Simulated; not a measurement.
**GdN (wurtzite structure)**

The computed numbers are results of PBE, scalar-relativistic (collinear spin) in a plane-wave PAW code at 420 eV, Γ-centred 10×10×8 mesh, 0.05 eV Gaussian smearing; PAW files: the program's generated set soft_2.

```
Gd N
1.0
     4.06266    0.00000    0.00000
    -2.03133    3.51837    0.00000
     0.00000    0.00000    5.06588
Gd N
2 2
Direct
  0.66667 0.33333 0.04978
  0.33333 0.66667 0.54978
  0.66667 0.33333 0.57542
  0.33333 0.66667 0.07542
```

The start was a prototype's sites filled with these elements. The Crystallography Open Database lists the compound in space group Fm-3m (rock salt), so this is a trial structure.

Magnetic state: ferromagnetic, site spin moments Gd 6.82; N -0.07 μB.

The run above is the reference. The same cell was run again with other input settings; several of them aren't fit for production, so the rows show the settings' effect and aren't properties of the material.

| keys changed | outcome | ΔE (meV/atom) | P (GPa) | gap on the mesh (eV) | cell moment (μB) | largest force component (eV/Å) | SCF iterations | rough core-seconds | new warnings |
| --- | --- | --- | --- | --- | --- | --- | --- | --- | --- |
| none (reference) | converged | 0.0 | 0.0 | 0.65 | 14.00 | 0.001 | – | – | – |
| scf.occupations.width: 0.05 → null; scf.occupations.method: "gaussian" → "tetrahedron_uncorrected"; hamiltonian.hubbard: {"sites": [{"species": "Gd", "l": "f", "u_eff": 8.0}], "double_counting": "fll"}; scf.mixing.preconditioner: "resta" | converged | – | 1.7 | 0.75 | 14.00 | 0.012 | 16 | 60 | band table not solved further |
| kpoints.mp_grid.grid: [10, 10, 8] → [15, 15, 12] | converged | 0.0 | 0.0 | 0.64 | 14.00 | 0.001 | 11 | 90 | – |
| hamiltonian.pseudopotentials: {"kind": "nc"} | refused | – | – | – | – | – | 0 | 0.1 | – |
| scf.mixing.preconditioner: "ldos" | converged | 0.0 | 0.0 | 0.65 | 14.00 | 0.001 | 10 | 30 | – |

ΔE is the energy with the smearing extrapolated to zero. It is left out where the change alters the Hamiltonian or the spin treatment. The varied runs start from atomic densities (corrected by the program's trained start where that serves), with the default search for lower states unless a row changes it, while the reference went on from a saved state, so a magnet may end in another state whatever the setting.

(1) What happens with these changes: hamiltonian.pseudopotentials: {"kind": "nc", "accuracy": "standard"}; kpoints.mp_grid.shift: [0.5, 0.5, 0.5]; crystal.symmetry: {"detect": false}?

Answer:

(1) outcome refused, SCF iterations 0, rough core-seconds 0.1.

2 further runs (cut off, refused for memory, with changed atoms or starts, or in doubt) are left out.

Of the reference: Semilocal functionals without a U place occupied f levels too high and empty ones too low, so gaps that touch them come out too small. These numbers lack spin–orbit coupling. The run wasn't fully tested for a lower electronic state. Site moments are of spin, integrated over atomic spheres. The moments were started parallel, and the real magnetic order may be another.

Hardware for the timed runs behind this: 2 threads of Arm Neoverse V2. The hosts were shared with other jobs. The program was a development build.
